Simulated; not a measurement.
**Structure relaxation of AlAs3**

These are results of an electronic-structure code, DFT PBE, scalar-relativistic, plane waves, PAW, not measurements. Cutoff 420 eV, Γ-centred k mesh, Gaussian smearing, no spin polarisation in the final step.

The start puts AlAs3 on the AlF3 structure type (R-3c, No. 167), with As in place of F, at a guessed volume.

```yaml
crystal:
  lattice:
    - [3.07380, 1.77466, 5.17285]
    - [-3.07380, 1.77466, 5.17285]
    - [0.00000, -3.54932, 5.17285]
  atoms:
    - { symbol: Al, position: [0.50000, 0.50000, 0.50000] }
    - { symbol: Al, position: [0.00000, 0.00000, 0.00000] }
    - { symbol: As, position: [0.17750, 0.32250, 0.75000] }
    - { symbol: As, position: [0.75000, 0.17750, 0.32250] }
    - { symbol: As, position: [0.32250, 0.75000, 0.17750] }
    - { symbol: As, position: [0.82250, 0.67750, 0.25000] }
    - { symbol: As, position: [0.25000, 0.82250, 0.67750] }
    - { symbol: As, position: [0.67750, 0.25000, 0.82250] }
```

Cell and atoms relax at zero pressure; the relaxation can't lower the symmetry of the start. After a coarse first stage the cell is made exact in the group found at 0.06 Å.

Energies over the elements count from the elements' standard structures at the same level, with no empirical corrections.

**Question.** What does it relax into?

**Answer.** It keeps R-3c (No. 167), but not the shape of the type it started on. Conventional cell: a = 5.251 Å, c = 21.950 Å. Al is coordinated by 6 As at 2.65 Å; As has 2 As at 2.51 Å and 2 Al at 2.65 Å.

```xyz
8
Lattice="2.6253 1.5157 7.3166 -2.6253 1.5157 7.3166 0.0000 -3.0314 7.3166" Properties=species:S:1:pos:R:3 pbc="T T T"
Al    0.0000    0.0000    0.0000
Al    0.0000    0.0000   10.9749
As   -1.1745    1.5157   12.8041
As   -0.7254   -1.7750   12.8041
As    1.8999    0.2593   12.8041
As    1.1745   -1.5157    9.1458
As    0.7254    1.7750    9.1458
As   -1.8999   -0.2593    9.1458
```

**Question.** What are its volume, energy, density and gap?

**Answer.** The volume per atom is 21.84 Å³, the density is 4.79 g/cm³ and the energy over the elements is 0.17 eV/atom. The gap on the 12×12×12 mesh is 0 eV (a metal).

The final run used a 12×12×12 mesh on its 8-atom cell and 0.10 eV smearing. The k mesh leaves about 4 meV/atom of noise in metals. A structure relaxed within its symmetry needn't be a true minimum.

Cost: 4 runs of about 6.2 core-minutes in all, on Intel Xeon 6975P-C (Granite Rapids) (shared hosts).